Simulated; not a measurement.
Method: DFT PBE, scalar-relativistic, plane waves, PAW. All cells share a 420 eV cutoff and Γ-centred k meshes spaced about 0.3 Å⁻¹ or finer (0.25 for metals, 2π included). No spin polarisation.

Relaxed structures of GaOs4, with energies over the first row. Coordination counts all near atoms (those within 1.25 times the shortest distance at each site; a plus sign parts nearer from farther groups; a slash parts the counts of unlike sites).

| # | form | sites | V (Å³/atom) | coordination | ΔE (meV/atom) |
| --- | --- | --- | --- | --- | --- |
| 1 | Cmmm | Ga 2d; Os 4g, 4j | 16.5 | Ga 8, Os 7+1/8+1 | 0 |
| 2 | P6/mmm | Ga 1b; Os 4h | 17.5 | Ga 12, Os 4+3 | 20 |
| 3 | R-3m | Ga 6c; Os 18f, 6c | 15.7 | Ga 8, Os 7/2+6 | 106 |

A further structure, relaxed alike:

```yaml
crystal:
  lattice:
    - [-3.31243, 3.31243, 2.14573]
    - [3.31243, -3.31243, 2.14573]
    - [3.31243, 3.31243, -2.14573]
  atoms:
    - { symbol: Ga, position: [0.00000, 0.00000, 0.00000] }
    - { symbol: Os, position: [0.31396, 0.31396, 0.62793] }
    - { symbol: Os, position: [0.68604, 0.68604, 0.37207] }
    - { symbol: Os, position: [0.31396, 0.68604, 0.00000] }
    - { symbol: Os, position: [0.68604, 0.31396, 0.00000] }
```

**Question.** Where does it fall in the ranking, and at what energy?

**Answer.** It falls between rows 2 and 3, 62 meV/atom above row 1, with space group I4/mmm (No. 139) and 18.8 Å³/atom. Counting all near atoms, this cell has Ga 12, Os 4+3 and row 1 has Ga 8, Os 7+1/8+1. Around Ga lie 8 Os at 2.76 Å and 4 Os at 2.94 Å; around Os lie 4 Os at 2.46 Å, 2 Ga at 2.76 Å and 1 Ga at 2.94 Å.

Even the lowest cell shown lies +0.71 eV/atom against the elements' standard structures at this level. For metals, differences of a few meV/atom aren't resolved. These runs have no spin–orbit coupling, which can matter for Os. Trial moments fell under 0.15 μB along the way in Cmmm, P6/mmm, I4/mmm and R-3m; another start might hold them. With atoms moved at random, row 1 (by 0.56 eV/atom) fell into a lower structure. Row 2, row 3 and the further cell had no clear such test and can be saddle points. Some structure types and database cells were kept out of the candidates from the start, so a known form may be missing.

Wall times, where recorded: PBE single point (4 runs, 5 to 10 atoms), 16 to 26 s each on one thread; PBE cell relaxation (4 runs, 5 to 10 atoms), 60 s to 3.9 min each on one thread; PBE phonon run, 7.2 min on 3 threads. They ran on Intel Xeon at 2.7 GHz. Launch command of the longest: `dft run input.yaml --threads 3 --pin off --max-ram 7680MiB --backend cpu --events-out ev --progress --plain --runs-dir out`. The times give a sense of scale, and aren't a controlled comparison. The hosts were shared, so the times are rough. The program was a development build.
